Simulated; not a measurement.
Level of theory: DFT PBE+D3(BJ), scalar-relativistic, plane waves, PAW. Plane waves to 420 eV, a 12×12×12 mesh through Γ for the 3-atom cell and 0.02 eV Gaussian smearing; no spin polarisation.

Formation energies are uncorrected and count from the elements' standard states at the same level.

Question: Suggest a trial structure for a trigonal semiconductor that holds Te and 2 more elements, with a gap near 1.0 eV, a formation energy near −1.21 eV/atom and a density near 5.1 g/cm³, in a cell of 3 atoms.

Answer: ScTeI, space group R3m (No. 160). Sc has 3 Te at 2.83 Å and 3 I at 3.00 Å; Te has 3 Sc at 2.83 Å; I is surrounded by 3 Sc at 3.00 Å.

```cif
data_structure
_symmetry_space_group_name_H-M 'P 1'
_symmetry_Int_Tables_number 1
_cell_length_a 7.2157
_cell_length_b 7.2157
_cell_length_c 7.2157
_cell_angle_alpha 32.634
_cell_angle_beta 32.634
_cell_angle_gamma 32.634
_cell_volume 97.18
loop_
_atom_site_label
_atom_site_type_symbol
_atom_site_fract_x
_atom_site_fract_y
_atom_site_fract_z
_atom_site_occupancy
Sc1 Sc 0.77409 0.77409 0.77409 1
Te1 Te 0.03005 0.03005 0.03005 1
I1 I 0.53237 0.53237 0.53237 1
```

The volume per atom is 32.4 Å³ and the density is 5.1 g/cm³. The formation energy is −1.209 eV/atom and the gap on the 12×12×12 mesh of the 3-atom cell is 0.96 eV.

The cell was found from a structure generator's guess, not taken from experiment. The answer needn't be unique; the calculation gave this one.

These runs have no spin–orbit coupling, which can matter for I and Te. Kohn–Sham gaps at this level usually fall short of measured ones. The missing spin–orbit coupling can work the other way here. Symmetry constrained the relaxation, so the result can be a saddle point.

Wall times with 3 atoms in the input, where recorded: PBE+D3(BJ) single point, 27 s; PBE+D3(BJ) cell relaxation (2 runs), 12 to 17 min each. They ran on one thread of Intel Xeon at 2.5 GHz (Skylake/Cascade Lake). Launch command: `dft run input.yaml --threads 1 --pin off --max-ram 2560MiB --backend cpu --events-out ev --progress --plain --runs-dir out`. Each time covers all that its run computed. The hosts were shared, and the program was a development build.
